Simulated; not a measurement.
This HfS2 structure is the end of a relaxation. The cell was found from a structure generator's guess, not taken from experiment.

Computed with DFT PBE+D3(BJ), scalar-relativistic, plane waves, PAW. Cutoff 420 eV, Γ-centred mesh, Gaussian smearing, no spin polarisation.

```
CELL_PARAMETERS angstrom
3.50201 0.00000 0.00000
-1.75101 3.03283 0.00000
0.00000 0.00000 13.25295
ATOMIC_POSITIONS crystal
Hf 0.66667 0.33333 0.75000
Hf 0.33333 0.66667 0.25000
S 0.00000 0.00000 0.86854
S 0.00000 0.00000 0.63146
S 0.00000 0.00000 0.36854
S 0.00000 0.00000 0.13146
```

The zero of energy is the elements' standard structures at the same level; no fitted shifts are applied.

**Question.** Find its symmetry and describe it.

**Answer.** P6_3/mmc (No. 194). Conventional cell: a = 3.502 Å, c = 13.253 Å. Hf is surrounded by 6 S at 2.56 Å; S has 3 Hf at 2.56 Å.

**Question.** What is its formation energy per atom?

**Answer.** −1.370 eV/atom.

**Question.** Is it a metal?

**Answer.** No, the gap on the 12×12×4 mesh is 0.46 eV.

The last run used a 12×12×4 mesh (in the run's order of axes) for its 6-atom cell and Gaussian smearing of 0.02 eV. These runs have no spin–orbit coupling, which can matter for Hf. Kohn–Sham gaps at this level usually fall short of measured ones. Symmetry constrained the relaxation, so the result can be a saddle point. Another cell of HfS2 relaxed alike, in R-3m, lies 232 meV/atom lower, so this cell isn't the stable form at this level.

Wall times, where recorded: PBE+D3(BJ) single point (6 atoms), 4.7 s; PBE+D3(BJ) cell relaxation (3 runs, 3 to 6 atoms), 15 s to 1.9 min each. They ran on one thread of Arm Neoverse V2 or Intel Xeon 6975P-C (Granite Rapids). Launch command: `dft run input.yaml --threads 1 --pin off --max-ram 2048MiB --backend cpu --events-out ev --progress --plain --runs-dir out`. Each time covers all that its run computed. The hosts were shared, so the times are rough. The program was a development build.
